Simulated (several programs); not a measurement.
What each method gives for NiOSe (Janus 1T monolayer)

NiOSe (Janus 1T monolayer), relaxed with r2SCAN in the unnamed code, was computed with several methods. In-plane lattice: a = 3.142 Å, b = 3.142 Å, γ = 120.0°; thickness between the outer nuclei 2.22 Å. Around Ni lie 3 O at 2.00 Å and 3 Se at 2.28 Å; around O lie 3 Ni at 2.00 Å; around Se lie 3 Ni at 2.28 Å. (Calculated; spin-unpolarised; the phase may be known or hypothetical.)

```cif
data_structure
_symmetry_space_group_name_H-M 'P 1'
_symmetry_Int_Tables_number 1
_cell_length_a 3.1421
_cell_length_b 3.1421
_cell_length_c 28.9178
_cell_angle_alpha 90.000
_cell_angle_beta 90.000
_cell_angle_gamma 120.000
_cell_volume 247.24
loop_
_atom_site_label
_atom_site_type_symbol
_atom_site_fract_x
_atom_site_fract_y
_atom_site_fract_z
_atom_site_occupancy
Ni1 Ni 0.00000 0.00000 0.31737 1
O1 O 0.33333 0.66667 0.34655 1
Se1 Se 0.66667 0.33333 0.26976 1
```
Periodic in the plane only; c spans the vacuum.

Gaps and times are for a single point on this cell. Times are rough, from shared hosts (Arm Neoverse N1; Arm Neoverse V2), and each method has its own mesh and cell size. A dagger marks a closed or tiny gap in a crystal that DFT finds insulating: a failure of the method or a wrong SCF state. PM6 (MOPAC), PM7 (MOPAC), GFN1-xTB (tblite), GFN2-xTB (tblite) treat a cluster of cells at its zone centre, which samples few k points: where these miss a band edge, the gap comes out too large for that reason alone. Gaps from k meshes are read at a limited set of points (mesh, symmetry points, PBE's band edges), so each method's own least gap may be somewhat smaller. xTB and the PM methods were fitted mostly to molecules, and can miss a solid's gap by electronvolts. Minimal bases can be far off for gaps. Times of the plane-wave rungs are withheld (a dash), since they come from other jobs, hosts and meshes; the meshes of hybrids and Hartree-Fock don't converge their gaps to the digits shown. The open d shell was run without spin, which may not be the ground state of these methods, hybrids least of all. d marks a direct gap, i an indirect one (no mark: not told apart).

```tsv
method	kind	gap (eV)	atoms computed	processor time
GFN1-xTB (tblite)	tight binding	0.29	cluster	–
GFN2-xTB (tblite)	tight binding	0.00†	cluster	–
PM6 (MOPAC)	semi-empirical	4.94	cluster	–
light PBE (260 eV, its own mesh)	light plane-wave	overlap 0.15	3	3.9 s
PBE/single zeta (GPAW)	small basis	0.10 i	3	–
PM7 (MOPAC)	semi-empirical	3.04	cluster	–
PBE	semilocal	overlap 0.09	3	–
LDA	semilocal	overlap 0.14	3	–
r2SCAN	semilocal	0.08 i	3	–
PBE+SOC	semilocal	overlap 0.15	3	–
PBE0	hybrid	1.31 i	3	–
HSE06	hybrid	0.61 i	3	–
```

With PBE the bands overlap or touch, or nearly. Semilocal functionals can close a real gap, so this doesn't show a metal; small gaps of other methods may in turn close between the points read or with spin-orbit coupling, and the solid may be a semimetal.

Only the rows marked +SOC include spin-orbit coupling.
